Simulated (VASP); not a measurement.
Wanted: the native input for a VASP 6.6.1 run.

```
Task                   : single point
Functional             : LDA
Potentials or basis    : VASP PAW LDA potentials, release 64 (Ga_d, P)
Cutoff                 : 520 eV
k mesh                 : 8 × 6 × 8
Occupations            : gaussian, width 0.02 eV
Spin                   : no spin polarisation
Dipole correction      : no
Further INCAR settings : ALGO = Fast; EDIFF = 1e-06; NBANDS = 26
```

The structure of GaP lies in POSCAR:

```
GaP
1.0
    3.7788344675      0.0000000000      0.0000000000
    0.0000000000      5.3440789539      0.0000000000
    0.0000000000      0.0000000000      3.8318185947
Ga P
2 2
Direct
    0.0000000000      0.0010787581      0.0000000000
    0.5000000000      0.5010787581      0.5000000000
    0.0000000000      0.2489212419      0.5000000000
    0.5000000000      0.7489212419      0.0000000000
```

The cell was built by a generator and isn't the measured one.

One way to write it, as run:

INCAR

```
SYSTEM = GaP
  PREC = Accurate
  ENCUT = 520
  EDIFF = 1E-6
  ISMEAR = 0
  SIGMA = 0.02
  LREAL = .False.
  LASPH = .True.
  NELM = 100
  ALGO = Fast
  ISIF = 2
  LWAVE = .False.
  LCHARG = .False.
  NBANDS = 26
```

KPOINTS

```
Automatic mesh
0
Gamma
  8 6 8
  0 0 0
```

Potentials or basis: VASP PAW LDA potentials, release 64 (Ga_d, P).

Launch:

```console
$ cat potpaw_LDA.64/Ga_d/POTCAR potpaw_LDA.64/P/POTCAR > POTCAR
$ mpirun -np 1 vasp_std > vasp.out
```

Results of the run:

* Pressure: 1.4 GPa
* Largest force: 0.004 eV/Å
* Band gap on the k mesh: 1.26 eV

Wall time 67 s on 1 thread of Intel(R) Xeon(R) 6975P-C (Granite Rapids) (shared host), peak memory 0.27 GiB.
